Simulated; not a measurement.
# Mg3GePd: before and after

These are results of DFT PBE, scalar-relativistic, plane waves, PAW, not measurements. Settings: cutoff 420 eV, Γ-centred meshes no coarser than 0.19 Å⁻¹ for metals and 0.3 Å⁻¹ for insulators (2π included), Gaussian smearing.

The start was the cubic perovskite type (Pm-3m, No. 221), relaxed within its symmetry. A cell of 5 atoms (1 times the primitive one) was then disturbed at random, relaxed without symmetry and relaxed once more on a fine mesh. The k mesh leaves about 4 meV/atom of noise in metals.

Before:

Space group Pm-3m (No. 221). a = 4.933 Å, b = 4.933 Å, c = 4.933 Å, α = 90.00°, β = 90.00°, γ = 90.00°
```
atom site symmetry x y z
  Mg    3c    4/mm.m  0.0000  0.5000  0.5000
  Ge    1a m-3m  0.0000  0.0000  0.0000
  Pd    1b m-3m  0.5000  0.5000  0.5000
```

After:

```cif
data_structure
_symmetry_space_group_name_H-M 'Amm2'
_symmetry_Int_Tables_number 38
_cell_length_a 4.4145
_cell_length_b 4.5446
_cell_length_c 9.8760
_cell_angle_alpha 90.000
_cell_angle_beta 90.000
_cell_angle_gamma 90.000
_cell_volume 198.13
loop_
_atom_site_label
_atom_site_type_symbol
_atom_site_symmetry_multiplicity
_atom_site_Wyckoff_symbol
_atom_site_fract_x
_atom_site_fract_y
_atom_site_fract_z
_atom_site_occupancy
Mg1 Mg 2 b 0.50000 0.50000 0.35813 1
Mg2 Mg 2 a 0.00000 0.50000 0.14235 1
Mg3 Mg 2 a 0.00000 0.00000 0.34163 1
Ge1 Ge 2 b 0.50000 0.00000 0.15298 1
Pd1 Pd 2 a 0.00000 0.00000 0.00474 1
```

**Question.** Is this a distortion of the same structure or a reconstruction, and what lowers the energy?

**Answer.** A reconstruction, from Pm-3m (No. 221) to Amm2 (No. 38). Mg–Mg bonds form, at 2.97 Å where the closest pair was 3.49 Å apart; Ge–Mg bonds form, at 2.89 Å where the closest pair was 3.49 Å apart; Ge–Pd bonds form, at 2.65 Å.

**Question.** What does it gain?

**Answer.** 369 meV/atom, with the volume going from 24.02 to 19.81 Å³/atom. Against the elements the energy goes from 0.01 to -0.36 eV/atom.

Cost: 4 runs of about 28 core-minutes in all, on Arm Neoverse V1 (shared hosts).